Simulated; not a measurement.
# Mg, bcc: geometry optimisation

Theory: DFT, revPBE, plane waves (420 eV) with PAW, scalar-relativistic. The PAW files were generated under PBE, with cores re-solved for the functional.

k-point mesh 12×12×12, Fermi-Dirac smearing 0.1 eV, no spin polarisation. Cell and atoms relax.

Starting structure:

```
Mg
1.0
    -1.79765    1.79765    1.79765
     1.79765   -1.79765    1.79765
     1.79765    1.79765   -1.79765
Mg
1
Direct
  0.00000 0.00000 0.00000
```

**Question.** The pressure at the start is 0.5 GPa. By how much does the volume change?

**Answer.** From 23.24 to 23.55 Å³ per atom, 1.3 %. The final cell has a = 3.611 Å.

**Question.** How much energy does the relaxation gain?

**Answer.** 0.4 meV per atom.

Path of the relaxation (the plane waves are chosen anew near the end, which can shift the energy a little):

| step | E − E(final) (meV/atom) | V (Å³/atom) | P (GPa) | max force (eV/Å) |
| --- | --- | --- | --- | --- |
| 0 | 0.44 | 23.237 | 0.46 | 0.000 |
| 1 | 0.04 | 23.459 | 0.13 | 0.000 |
| 2 | 0.01 | 23.548 | 0.00 | 0.000 |
| 3 | 0.00 | 23.548 | 0.00 | 0.000 |

Time and hardware: the revPBE relaxation behind this took 2.2 s on 2 threads of Arm Neoverse V1. Launch command: `dft run input.yaml --threads 2 --pin off --max-ram 5120MiB --backend cpu --events-out ev --progress --plain --runs-dir out`. The host was shared, and the program was a development build.
